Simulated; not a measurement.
TiTe (zincblende structure)

Computed with an electronic-structure code (plane waves, PAW, 420 eV cutoff): PBE, scalar-relativistic, collinear spin, 10×10×10 k-mesh, Gaussian smearing of 0.05 eV; PAW files: the program's generated set soft_2.

```
Ti Te
1.0
     0.00000    3.18929    3.18929
     3.18929    0.00000    3.18929
     3.18929    3.18929    0.00000
Ti Te
1 1
Cartesian
  0.0000 0.0000 0.0000
  1.5946 1.5946 1.5946
```

This is a trial structure; measured cells of the compound in the Crystallography Open Database are in space group P63/mmc.

Magnetic state: ferromagnetic, site spin moments Ti 1.54; Te -0.06 μB.

The cell is relaxed to zero pressure at this level.

The cell has space group F-43m (read at 0.01 Å). In it the stress is 0.00, 0.00, 0.00, 0.00, 0.00, 0.00 GPa and the largest force component 0.000 eV/Å. Each change below starts from this cell, without further relaxation. Stress is in GPa, positive in compression, in the order xx, yy, zz, yz, xz, xy; energies are counted from the cell above and are free energies with the smearing's entropy, which match forces and stress in a metal.

What happens when atom 2 (Te) is moved by 0.12 Å along x?

The energy changes by 34.4 meV per cell, and the force on it along the shift is -0.598 eV/Å (−F/u = 4.98 eV/Å²). Stress: 0.05, 0.27, 0.27, -2.79, 0.00, 0.00. Spin moments: Ti 1.51; Te -0.06 μB.
```tsv
atom	Fx (eV/Å)	Fy	Fz
Ti1	0.598	0.000	0.000
Te2	-0.598	0.000	0.000
```
In a harmonic crystal the energy would rise by −½F·u = ½ × 4.98 × 0.12² eV = 35.9 meV, close to the run's value; the rest is anharmonic or numerical.

One atom was moved along a Cartesian axis, and these forces appeared. Which atom, and about how far?
```
atom  Fx (eV/Å)     Fy     Fz
 Ti1      1.041  0.000  0.000
 Te2     -1.041  0.000  0.000
```

Atom 2 (Te) is moved by 0.20 Å along x; the energy changes by 99.9 meV per cell. Moving the other atom the opposite way is the same thing.

What stress follows from an engineering strain of 2 % in zz, atoms carried along?

-0.92, -0.92, -0.71, 0.00, 0.00, 0.00 GPa; the energy changes by 2.8 meV per cell.
The stress across the strain changes more than along it (C12 over C11 with clamped atoms), which a stable cubic crystal can't show: the cell is unstable or the mesh too coarse.
The change of the stress over the strain gives a clamped-atom stiffness of about 35 GPa for this component, a secant value that lies under the elastic constant in tension and over it in compression, by several per cent for each per cent of strain.
In a harmonic crystal the energy would rise by V(½Cε² − σ₀ε), with σ₀ the stress of the unstrained cell, = 2.9 meV, which matches.

A single strain component, atoms carried along, gave the stress 0.00, 0.00, 0.01, 0.00, 0.00, 0.32. Which component, and about how large?

An engineering strain of -1 % in xy; the energy changes by 0.7 meV per cell.

All atoms and the cell are disturbed at random:
```
CELL_PARAMETERS angstrom
0.02688 3.22067 3.22379
3.20928 0.04420 3.20647
3.23935 3.23342 0.01413
ATOMIC_POSITIONS crystal
Ti 0.00227 0.99335 0.98803
Te 0.24773 0.25665 0.26197
```
Give the energy change, the stress and the forces.

56.8 meV per cell; stress -0.52, -0.30, -0.30, -2.74, -1.06, -0.85 GPa. Spin moments: Ti 1.51; Te -0.06 μB.
```tsv
atom	Fx (eV/Å)	Fy	Fz
Ti1	0.611	0.184	0.151
Te2	-0.611	-0.184	-0.151
```

All atoms and the cell are disturbed at random:
```
CELL_PARAMETERS angstrom
-0.01431 3.25241 3.16929
3.17112 0.02761 3.12736
3.20498 3.24435 -0.00625
ATOMIC_POSITIONS crystal
Ti 0.99116 0.00136 0.00963
Te 0.25884 0.24864 0.24037
```
Give the energy change, the stress and the forces.

13.4 meV per cell; stress -0.13, 0.04, -0.29, 1.21, 0.46, -1.21 GPa.
```tsv
atom	Fx (eV/Å)	Fy	Fz
Ti1	-0.210	-0.113	0.264
Te2	0.210	0.113	-0.264
```

For elements this heavy, spin–orbit coupling would shift levels and gaps; it isn't included here. Site moments are of spin, integrated over atomic spheres. The moments were started parallel, and the real magnetic order may be another.

Time and hardware: 7 timed runs behind this (inputs of 2 atoms) needed 23 s to 1.8 min of wall time each (median 37 s), on 2 threads of Arm Neoverse V1. Launch command: `dft run input.yaml --threads 2 --pin off --max-ram 2662MiB --backend cpu --events-out ev --progress --plain --runs-dir out`. The hosts were shared, so the times are rough. The program was a development build.
